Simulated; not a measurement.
An input:

```yaml
crystal:
  lattice:
    - [0.0, 2.7790534124, 2.7790534124]
    - [2.7790534124, 0.0, 2.7790534124]
    - [2.7790534124, 2.7790534124, 0.0]
  atoms:
    - { symbol: P, position: [0.125, 0.125, 0.125] }
    - { symbol: P, position: [0.875, 0.875, 0.875] }
hamiltonian:
  xc: blyp
  pseudopotentials:
    kind: paw
    paw:
      P: "pseudopotentials/P.paw"
basis:
  ecutwfc: 420
  fft_grid_basis: typed
kpoints:
  mp_grid: { grid: [11, 11, 11], shift: [0, 0, 0] }
magnetization:
  spin_polarized: false
scf:
  occupations: { method: fermi_dirac, width: 0.1 }
  lower_state_search: "off"
output:
  stress: true
```

Output

```
Engine: dft, aarch64-unknown-linux-gnu
Pseudopotentials: kind: paw
Pseudopotential: P, paw, valence charge 5, recommended cutoff 420 eV (normal) 
Functional definition: BLYP
  parameter beta = 0.0042
  parameter a = 0.04918
  parameter b = 0.132
  parameter c = 0.2533
  parameter d = 0.349
  exchange = b88_x(beta = beta)
  correlation = lyp_c(a = a, b = b, c = c, d = d)
Crystal: 2 atoms, lattice volume = 42.926 Å³
Basis set: ecut = 420 eV, 869 PW (Γ), exchange–correlation on 54×54×54 points (8 copies of the dense FFT grid, shifted against one another)
Bands: 9, of which v1, the nominal top of the filled ones, is band 5 counted from 1 (4 counted from 0)
Symmetry: 48 space group operations
Space group: Fd-3m (ITA 227), of the structure as read, at distance tolerance 3.5e-5 Å
k-points: 56 of 1331
Non-local potential: P, projectors of the file, l = 0: 2, l = 1: 2, l = 2: 2
PAW form: soft (Blöchl's): semilocal exchange-correlation on the pseudo side does not see the compensation charge
PAW frozen core: P, regenerated for the run's functional, and the local potential with it (the file was generated under x = pbe(κ = 0.804, μ = 0.2195149727645171), c = pbe(β = 0.06672455060314922))
PAW one-centre angular grid: P, 110 points (default); XC on 64 Gauss nodes
Initial density: superposition of atomic densities (neutral atoms: chi_scale 0, normalization atom), corrected by the library's trained network
Initial wavefunctions: pseudopotential atomic-orbital guess
Functional: x = b88, c = lyp
SCF iter   1: F=—  HF=-1518.348528 eV  |F-HF|=—  |Δ(HF+E_count)|=         —  Δρ=8.73e-3  dr2=4.38e-2  ethr=1.77e-3  ⟨swp⟩=6.4  Hψ=4139  notcnv=0
SCF iter   2: F=—  HF=-1518.335642 eV  |F-HF|=—  |Δ(HF+E_count)|=   1.29e-2  Δρ=5.10e-3  dr2=1.71e-2  ethr=4.38e-4  ⟨swp⟩=1.3  Hψ=982  notcnv=0
SCF iter   3: F=—  HF=-1518.329238 eV  |F-HF|=—  |Δ(HF+E_count)|=   6.40e-3  Δρ=5.64e-4  dr2=6.97e-5  ethr=1.71e-4  ⟨swp⟩=2.1  Hψ=1008  notcnv=0
SCF iter   4: F=—  HF=-1518.329235 eV  |F-HF|=—  |Δ(HF+E_count)|=   2.64e-6  Δρ=7.71e-5  dr2=4.59e-6  ethr=6.97e-7  ⟨swp⟩=2.8  Hψ=897  notcnv=0
iter 5 did not close the SCF: its close was put off for the readings that it lacked (scf_convergence_deferred on its scf_iter line)
SCF iter   5: F=-1518.329235 eV  HF=-1518.329235 eV  |F-HF|=3.87e-9  |Δ(HF+E_count)|=   3.36e-7  Δρ=5.83e-6  dr2=8.27e-9  ethr=4.59e-8  ⟨swp⟩=2.1  Hψ=795  notcnv=0
SCF iter   6: F=-1518.329235 eV  HF=-1518.329235 eV  |F-HF|=3.21e-11  |Δ(HF+E_count)|=   2.48e-9  Δρ=5.85e-7  dr2=6.03e-11  ethr=8.27e-11  ⟨swp⟩=2.4  Hψ=2066  notcnv=0
SCF 1 converged in 6 iterations: F = -1518.329235 eV  dr2 = 6.03e-11
SCF converged after 6 iterations
Free energy (F): -1518.329235 eV
Harris-Foulkes:  -1518.329235 eV  (|F-HF|=3.21e-11)
Internal energy: -1518.295028 eV  (E = F + TS)
E sigma→0 (E₀):  -1518.312131 eV
Entropy (-TS):   -0.034207 eV (-17.104 meV/atom)
Fermi energy:    6.808763 eV
--- Per-component energies (eV) ---
  E_band       = 3.938481
  E_kinetic    = 137.642817
  E_local      = -146.084976  (includes V_loc(G=0)·N_el)
  E_nonlocal   = 70.686101
  E_hartree    = 36.400877
  E_xc         = -118.554851
  E_vxc        = -114.931743  (∫ρ·V_xc dr)
  E_paw        = -1149.522128  (= ΣΔE_a)
  E_vpaw       = -16.175509  (= ΣTr[D̂ρ^β])
  E_aug_tail   = 0.000007  (compensation charges beyond the density's cutoff)
  E_ewald      = -348.895697
  E_core_change = 0.032821  (= ΣΔE_core)
  E_smearing   = -0.034207  (= −TS)
  E_closure    = -0.000000  (closes the sum)
  Σ components = -1518.329235   (vs F -1518.329235, Δ=0.00e0)
--- Stress (GPa, compression-positive) ---
        3.552506      -0.000000       0.000000
       -0.000000       3.552506      -0.000000
       -0.000000      -0.000000       3.552506
  P = ⅓ Tr σ = 3.5525 GPa (35.525 kbar)
```

The BLYP equation of state behind this (2 atoms in its input) took 0.73 s on 2 threads (processor not recorded). The program was a development build.
